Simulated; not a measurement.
# SnSe (square AB sheet): how the settings move a single-point run

Question: which choices in the input matter for SnSe (square AB sheet)?

Computed with an electronic-structure code (reference: DFT, PBE, PAW with the program's default frozen-core files, scalar-relativistic, unless a step's input says otherwise).

## 1. The structure to begin with

It takes space group P4/mmm (No. 123, tetragonal). Conventional cell: a = 4.504 Å, b = 4.504 Å, c = 16.000 Å, α = 90.00°, β = 90.00°, γ = 90.00°. Sn (site symmetry 4/mmm) is surrounded by 4 Se at 3.18 Å. Se (site symmetry 4/mmm) has 4 Sn at 3.18 Å as nearest neighbours.

As a file:

```cif
data_structure
_symmetry_space_group_name_H-M 'P 1'
_symmetry_Int_Tables_number 1
_cell_length_a 4.5035
_cell_length_b 4.5035
_cell_length_c 16.0000
_cell_angle_alpha 90.000
_cell_angle_beta 90.000
_cell_angle_gamma 90.000
_cell_volume 324.51
loop_
_atom_site_label
_atom_site_type_symbol
_atom_site_fract_x
_atom_site_fract_y
_atom_site_fract_z
_atom_site_occupancy
Sn1 Sn 0.00000 0.00000 0.50000 1
Se1 Se 0.50000 0.50000 0.50000 1
```

## 2. Baseline

File input.yaml:

```yaml
crystal:
  lattice:
    - [4.5035167194, 0.0, 0.0]
    - [0.0, 4.5035167194, 0.0]
    - [0.0, 0.0, 16.0]
  atoms:
    - { symbol: Sn, position: [0.0, 0.0, 0.5] }
    - { symbol: Se, position: [0.5, 0.5, 0.5] }
kpoints:
  mp_grid: { grid: [8, 8, 1] }
  band_path:
    path:
      - [0.0, 0.0, 0.0]
      - [0.0, 0.5, 0.0]
      - [0.5, 0.5, 0.0]
      - [0.0, 0.0, 0.0]
      - [0.0, 0.0, 0.5]
      - [0.0, 0.5, 0.5]
      - [0.5, 0.5, 0.5]
      - [0.0, 0.0, 0.5]
      - [0.0, 0.5, 0.0]
    npoints: 8
scf:
  occupations: { method: fermi_dirac, width: 0.02 }
hamiltonian:
  xc: pbe
  pseudopotentials: { kind: paw }
output:
  forces: true
  stress: true
  eigenvalues: true
efield:
  axis: 3
  amplitude: 0
  dipole_correction: true
```

Command:

```console
$ dft run input.yaml --threads 2 --pin off --max-ram 4096MiB --backend cpu --events-out ev --progress --plain --runs-dir out
```

## 3. Changing settings: ecutwfc 25.7 Ry, accuracy low

input.yaml: that of step 2 with these lines changed.

```diff
@@ -35 +35,4 @@
   dipole_correction: true
+basis:
+  ecutwfc: "25.7 Ry"
+accuracy: low
```

Before running it: what results should come out? Wanted: for each run, ending; energy change; gap; force.

As calculated:

```
                             run     ending  energy change  gap (eV)  force (eV/Å)  cycles  time
                       reference  converged              0      0.38          0.00       7  20 s
1: ecutwfc 25.7 Ry, accuracy low  converged  +1.1 meV/atom      0.38          0.00       7  15 s
```

Residual by cycle in the longest SCF loop of each run; runs are numbered as in the table. The quantity is the density residual dr2, in eV.

```
cycle  reference    run 1
    1     0.0208   0.0208
    2    0.00301  0.00297
    3     7.3e-4   7.2e-4
    4     1.4e-4   1.4e-4
    5     7.6e-6   8.1e-6
    6     2.0e-7   1.6e-7
    7     9.0e-9   7.4e-9
```

What this shows: Changing the cutoff and accuracy level moves the energy by +1.1 meV/atom. The log warns that the cutoff is under what these potentials recommend, so the shift holds truncation error. Run 1 ran under the cutoff that the potentials recommend, as the log warns, so basis error is mixed into its values.

Run times: of two timed runs behind this (inputs of 2 atoms), the shorter took 15 s of wall time and the longer 20 s, on 2 threads of Intel Xeon at 2.5 GHz (Skylake/Cascade Lake). The hosts were shared, so the times are rough. The program was a development build.
